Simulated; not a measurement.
This trial cell of GaAs₂ was written down by chemical analogy (Pa-3, No. 205). Its size is a guess.

```yaml
crystal:
  lattice:
    - [6.32000, 0.00000, 0.00000]
    - [0.00000, 6.32000, 0.00000]
    - [0.00000, 0.00000, 6.32000]
  atoms:
    - { symbol: Ga, position: [0.00000, 0.50000, 0.50000] }
    - { symbol: Ga, position: [0.50000, 0.00000, 0.50000] }
    - { symbol: Ga, position: [0.50000, 0.50000, 0.00000] }
    - { symbol: Ga, position: [0.00000, 0.00000, 0.00000] }
    - { symbol: As, position: [0.88500, 0.11500, 0.61500] }
    - { symbol: As, position: [0.11500, 0.88500, 0.38500] }
    - { symbol: As, position: [0.11500, 0.61500, 0.88500] }
    - { symbol: As, position: [0.88500, 0.38500, 0.11500] }
    - { symbol: As, position: [0.61500, 0.88500, 0.11500] }
    - { symbol: As, position: [0.38500, 0.11500, 0.88500] }
    - { symbol: As, position: [0.61500, 0.61500, 0.61500] }
    - { symbol: As, position: [0.38500, 0.38500, 0.38500] }
```

Computed with DFT PBE, scalar-relativistic, plane waves, PAW. Cutoff 420 eV, Gaussian smearing, Γ-centred meshes. Cell and atoms relax first on a coarse mesh, the cell is then made exact in the group found at 0.06 to 0.08 Å, and last on a converged mesh; the steps can't lower the symmetry of their start. No spin polarisation.

A guess keeps its type if space group and coordination stay and the shape of the cell changes little (axis ratios within about 15 %, angles within 6°); the volume may change.

Question: Does this structure survive the relaxation?

Answer: It keeps its type. The symmetry stays Pa-3 (No. 205). The end has the pyrite type. The volume per atom stays near 21.1 Å³. The shortest distance goes from 2.52 Å (As–As) to 2.40 Å (As–As). Counting neighbours within 15 % of an atom's shortest distance, the start has As 4, Ga 6 and the end As 4, Ga 6.

The zero of energy is the elements' standard structures at the same level; no fitted shifts are applied.

Question: At what energy does it end?

Answer: +0.01 eV/atom. The formation energy is too near zero to say whether this cell lies below the elements.

The last run used a 6×6×6 mesh for its 12-atom cell and Gaussian smearing of 0.10 eV. For metals, differences of a few meV/atom aren't resolved. The reference form of As is held partly by dispersion forces, which this level lacks. Symmetry constrained the relaxation, so the result can be a saddle point. Another cell of the same search, in P-3m1, lies 44 meV/atom lower, so this cell isn't the stable form at this level.

Run times: 3 of the runs behind this (PBE cell relaxation; inputs of 6 to 12 atoms) needed 16 s to 3.2 min of wall time each, on one thread of Intel Xeon Platinum 8488C (Sapphire Rapids). Launch command: `dft run input.yaml --threads 1 --pin off --max-ram 2560MiB --backend cpu --events-out ev --progress --plain --runs-dir out`. The hosts were shared, and the program was a development build.
